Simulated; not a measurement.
input.yaml

```yaml
crystal:
  lattice:
    - [0.0, 1.9871056548, 1.9871056548]
    - [1.9871056548, 0.0, 1.9871056548]
    - [1.9871056548, 1.9871056548, 0.0]
  atoms:
    - { symbol: W, position: [0.0, 0.0, 0.0] }
hamiltonian:
  xc: lda
  pseudopotentials:
    kind: paw_fr
    paw:
      W: "pseudopotentials/W.paw"
basis:
  ecutwfc: 420
  fft_grid_basis: typed
kpoints:
  mp_grid: { grid: [14, 14, 14], shift: [0, 0, 0] }
magnetization:
  noncollinear: true
  spin_orbit: true
scf:
  occupations: { method: fermi_dirac, width: 0.1 }
```

Terminal output

```
Warning: the record states the generating functional pbe (its physics header spells it `PBE`), which answers neither for hamiltonian.xc's functional nor for the lda family's — results may be inconsistent (PPs are generated against a specific XC)
Engine: dft, aarch64-unknown-linux-gnu
Pseudopotentials: kind: paw_fr
Pseudopotential: W, paw_fr, valence charge 14, recommended cutoff 420 eV (normal) 
Functional definition: SPW92
  exchange = slater_x
  correlation = pw_c
non-collinear run that drives no moment, with spin-orbit: no starting moment large enough to seed its density (crystal.atoms[].spin), no starting occupations that ask for one, no magnetisation constraint and no magnetic field, so the semilocal B_xc is pinned to zero
Crystal: 1 atoms, lattice volume = 15.693 Å³
Basis set: ecut = 420 eV, 331 PW (Γ)
Bands: 22, of which v1, the nominal top of the filled ones, is band 14 counted from 1 (13 counted from 0)
Symmetry: 48 space group operations + 48 with time reversal
Magnetic group: BNS 225.117 (UNI 1619), of the structure as read, at distance tolerance 2.5e-5 Å
k-points: 104 of 2744
Projection manifold: j_resolved (fully-relativistic pseudo-atomic orbitals)
Non-local potential: W, projectors of the file, l = 0: 3, l = 1: 4, l = 2: 4, l = 3: 2
PAW form: soft (Blöchl's): semilocal exchange-correlation on the pseudo side does not see the compensation charge
PAW frozen core: W, regenerated for the run's functional, and the local potential with it (the file was generated under x = pbe(κ = 0.804, μ = 0.2195149727645171), c = pbe(β = 0.06672455060314922))
PAW one-centre angular grid: W, 590 points (default); XC on 64 Gauss nodes
Initial density: superposition of atomic densities (chi_scale 0.1, normalization cell)
Initial wavefunctions: pseudopotential atomic-orbital guess
Functional: x = slater, c = lda
SCF iter   1: F=—  HF=-10153.252848 eV  |F-HF|=—  |Δ(HF+E_count)|=         —  Δρ=5.45e-2  dr2=3.98e-1  dr2_m=0.00e0 (ungated)  ethr=3.10e-3  |M|=0.00e0 ∫|m|=0.00e0 μB  |m|>n=0.0e0 m-floor=0.0e0 τ_xc=0.0e0  β_m=0.30  ⟨swp⟩=5.9  Hψ=5869  notcnv=0  defer=12
SCF iter   2: F=—  HF=-10153.129016 eV  |F-HF|=—  |Δ(HF+E_count)|=   1.24e-1  Δρ=3.17e-2  dr2=1.12e-1  dr2_m=0.00e0 (ungated)  ethr=2.84e-3  |M|=0.00e0 ∫|m|=0.00e0 μB  |m|>n=0.0e0 m-floor=0.0e0 τ_xc=0.0e0  β_m=0.47  ⟨swp⟩=2.1  Hψ=1870  notcnv=0  defer=158
SCF iter   3: F=—  HF=-10153.089686 eV  |F-HF|=—  |Δ(HF+E_count)|=   3.93e-2  Δρ=6.80e-3  dr2=2.68e-3  dr2_m=0.00e0 (ungated)  ethr=8.02e-4  |M|=0.00e0 ∫|m|=0.00e0 μB  |m|>n=0.0e0 m-floor=0.0e0 τ_xc=0.0e0  β_m=0.66  ⟨swp⟩=2.7  Hψ=1934  notcnv=0  defer=158
SCF iter   4: F=—  HF=-10153.089500 eV  |F-HF|=—  |Δ(HF+E_count)|=   1.86e-4  Δρ=4.45e-4  dr2=3.06e-5  dr2_m=0.00e0 (ungated)  ethr=1.92e-5  |M|=0.00e0 ∫|m|=0.00e0 μB  |m|>n=0.0e0 m-floor=0.0e0 τ_xc=0.0e0  β_m=0.72  ⟨swp⟩=2.5  Hψ=1803  notcnv=0  defer=158
SCF iter   5: F=—  HF=-10153.089487 eV  |F-HF|=—  |Δ(HF+E_count)|=   1.31e-5  Δρ=5.92e-5  dr2=1.99e-7  dr2_m=0.00e0 (ungated)  ethr=2.18e-7  |M|=0.00e0 ∫|m|=0.00e0 μB  |m|>n=0.0e0 m-floor=0.0e0 τ_xc=0.0e0  β_m=0.84  ⟨swp⟩=2.0  Hψ=1715  notcnv=0  defer=158
SCF iter   6: F=-10153.089487 eV  HF=-10153.089487 eV  |F-HF|=1.16e-10  |Δ(HF+E_count)|=   1.02e-7  Δρ=2.26e-6  dr2=2.97e-10  dr2_m=0.00e0 (ungated)  ethr=7.14e-10  |M|=0.00e0 ∫|m|=0.00e0 μB  |m|>n=0.0e0 m-floor=0.0e0 τ_xc=0.0e0  ⟨swp⟩=2.1  Hψ=2306  notcnv=0
SCF 1 converged in 6 iterations: F = -10153.089487 eV  dr2 = 2.97e-10
SCF converged after 6 iterations
Magnetization: |M| = 0.0000 μB,  M = (+0.0000, +0.0000, +0.0000) μB
Absolute magnetization: 0.0000 μB (∫|m|)
  site 0: m = (+0.0000, +0.0000, +0.0000) μB, |m| = 0.0000 μB  (R = 1.16 Å)
Free energy (F): -10153.089487 eV
Harris-Foulkes:  -10153.089487 eV  (|F-HF|=1.16e-10)
Internal energy: -10153.058835 eV  (E = F + TS)
E sigma→0 (E₀):  -10153.074161 eV
Entropy (-TS):   -0.030652 eV (-30.652 meV/atom)
Fermi energy:    22.070965 eV
--- Per-component energies (eV) ---
  E_band       = -84.091014
  E_kinetic    = 451.409238
  E_local      = -599.510504  (includes V_loc(G=0)·N_el)
  E_nonlocal   = 2.269223
  E_hartree    = 214.983625
  E_xc         = -264.929167
  E_vxc        = -239.079505  (∫ρ·V_xc dr)
  E_paw        = -8329.578464  (= ΣΔE_a)
  E_vpaw       = -129.146293  (= ΣTr[D̂ρ^β])
  E_aug_tail   = -0.000071  (compensation charges beyond the density's cutoff)
  E_ewald      = -1627.995485
  E_core_change = 0.292769  (= ΣΔE_core)
  E_smearing   = -0.030652  (= −TS)
  E_closure    = -0.000000  (closes the sum)
  Σ components = -10153.089487   (vs F -10153.089487, Δ=0.00e0)
```

Run time: the run behind this needed 2 s (wall time) on 2 threads (processor not recorded). The program was a development build.
